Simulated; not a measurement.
# Which starts lead to the lowest ZnTe₃P₂Pt cell?

Theory: DFT PBE, scalar-relativistic, plane waves, PAW. Each cell gets a short relaxation within its symmetry: 420 eV, a coarse mesh through Γ, smearing of 0.2 eV, at most 16 steps to 0.08 eV/Å and 0.8 GPa. No spin polarisation. Energies are free energies per atom, good to about 0.1 eV/atom between metallic cells, end volumes are rough, and groups of ends are read at 0.1 Å.

The candidates are structure types from databases with the species swapped and random cells on Wyckoff sites, with guessed sizes.

```csv
#,made from,sites,V start (Å³/atom)
1,random sites (Cmmm),"Zn 2c; Te 4l, 2a; P 4i; Pt 2d",29.5
2,random sites (P4/mmm),"Zn 1c; Te 2f, 1a; P 2g; Pt 1d",30.1
3,random sites (P4/mmm),"Zn 1b; Te 2f, 1a; P 2e; Pt 1c",23.8
4,random sites (R-3m),Zn 3a; Te 9d; P 6c; Pt 3b,25.5
5,random sites (P4mm),"Zn 1b; Te 2c, 1b; P 1a, 1a; Pt 1a",30.2
6,random sites (P-6m2),"Zn 1e; Te 2i, 1c; P 2h; Pt 1a",30.4
7,random sites (P-6m2),"Zn 1b; Te 2i, 1c; P 2g; Pt 1f",27.0
8,random sites (P4/mmm),"Zn 1b; Te 2g, 1d; P 2h; Pt 1a",25.4
9,random sites (R3m),"Zn 3a; Te 9b; P 3a, 3a; Pt 3a",29.4
10,random sites (Cmmm),"Zn 2b; Te 4i, 2d; P 4h; Pt 2a",23.9
11,random sites (P6/mmm),Zn 1b; Te 3g; P 2c; Pt 1a,25.5
12,random sites (Immm),"Zn 2b; Te 4i, 2a; P 4h; Pt 2d",25.3
13,random sites (P4/mmm),"Zn 1c; Te 2e, 1a; P 2g; Pt 1b",25.4
14,random sites (R-3m),Zn 3b; Te 9d; P 6c; Pt 3a,30.5
15,random sites (P6/mmm),Zn 1b; Te 3f; P 2e; Pt 1a,24.4
16,random sites (P-6m2),"Zn 1b; Te 3k; P 1c, 1e; Pt 1a",28.3
17,random sites (P4/mmm),"Zn 1d; Te 2g, 1a; P 2e; Pt 1c",24.6
18,random sites (P3m1),"Zn 1a; Te 3d; P 1c, 1c; Pt 1b",30.2
19,random sites (P-6),Zn 1b; Te 3k; P 2h; Pt 1f,30.6
20,random sites (P6/mmm),Zn 1b; Te 3g; P 2e; Pt 1a,30.1
21,random sites (R-3m),Zn 3a; Te 9e; P 6c; Pt 3b,29.6
22,random sites (P-62m),Zn 1a; Te 3g; P 2d; Pt 1b,30.2
23,Ba3ZnN2O cell (P4/mmm),"Zn 1c; Te 2g, 1d; P 2h; Pt 1b",25.7
24,random sites (P-62m),Zn 1a; Te 3f; P 2c; Pt 1b,26.8
```

Question: Rank the ends, and say which starts fall together.

Answer: The lowest end has space group P4/mmm (No. 123) and 23.9 Å³/atom; only candidate 23 reaches it. The lowest start before relaxing, candidate 23, is that one.

```
 #  E start (eV/atom)  E end (eV/atom)  end group  V end (Å³/atom)       finished  same end as
23               0.38             0.00     P4/mmm             23.9            yes            -
21               2.22             0.17       R-3m             25.5            yes            -
 5               0.75             0.19       P4mm             25.0            yes            -
 4               0.66             0.21       R-3m             24.7            yes            -
 6               0.75             0.23      P-6m2             29.2            yes            -
 7               0.62             0.29      P-6m2             25.8            yes            -
 8               2.11             0.32     P4/mmm             24.9            yes            -
19               5.86             0.33        P-6             36.7  stopped early            -
22               5.32             0.36      P-62m             37.8  stopped early            -
18               2.47             0.42      P-6m2             30.8            yes            -
12               4.62             0.46       Immm             29.5  stopped early            -
10               0.82             0.49       Cmmm             29.5            yes            -
 3               0.93             0.53     P4/mmm             25.0            yes            -
14               3.56             0.55       R-3m             45.2            yes            -
17               1.32             0.56     P4/mmm             28.8            yes            -
 9               2.95             0.57        R3m             33.4            yes            -
20               1.71             0.62     P6/mmm             41.8            yes            -
 1               1.01             0.62       Cmmm             32.3            yes            -
15               3.11             0.63     P6/mmm             42.2            yes            -
24               3.28             0.68      P-62m             37.4            yes            -
13               6.52             0.72     P4/mmm             42.1            yes            -
11               0.79             0.77     P6/mmm             23.8            yes            -
 2               1.37             1.02     P4/mmm             41.3            yes            -
16               3.13             1.18      P-6m2             33.0            yes            -
```

Energies count from the lowest end; groups are read at 0.1 Å. Cells stopped early, at the step cap or the time limit, are upper bounds. Ends are matched loosely, so a merged end can be a slightly distorted copy, and ends listed apart can be strained forms of one structure.

These runs have no spin–orbit coupling, which can matter for Pt and Te. A magnetic state wasn't ruled out in cells without spin, among them P4mm. The runs shown took about 76 CPU minutes on Intel(R) Xeon(R) Processor @ 2.50GHz (Skylake/Cascade Lake), a shared host. Some structure types and database cells were kept out of the candidates from the start, so a known form may be missing.
